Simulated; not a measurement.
Method: PBE, scalar-relativistic; no spin polarisation; PAW, 420 eV, Γ-centred 8×8×8 mesh, 0.05 eV Gaussian smearing; PAW files: the program's generated set soft_2.

A compound X3Si has these computed properties.

* Space group: Pm-3m (No. 221)
* Conventional cell: a = 4.308 Å, b = 4.308 Å, c = 4.308 Å, α = 90.00°, β = 90.00°, γ = 90.00°
* Volume: 19.99 Å³/atom
* Band gap: zero (metallic)
* Density of states at the Fermi level: about 0.9 states/(eV·atom)
* Bader charges: X 0.56; Si -1.68 e
* Formation energy from the elements (0 K, uncorrected): -0.37 eV/atom
* Bulk modulus (Birch–Murnaghan): 111 GPa
* Pressure derivative B0′: 3.9

Sites: X on 3c, Si on 1a.

Question: Which element is X?
A. Y
B. Nb
C. Zr
D. Mo

Answer: C. X is Zr, so the compound is Zr3Si.

The cell came from substitution into a structure type; no database entry of this phase was matched, which doesn't show that none exists.

Timing: 8 of the runs behind this (PBE single point; inputs of 4 atoms) needed 1.1 to 14 s of wall time each (median 1.2 s), on 2 threads of Intel Xeon Platinum 8488C (Sapphire Rapids). The hosts were shared, so the times are rough. The program was a development build.
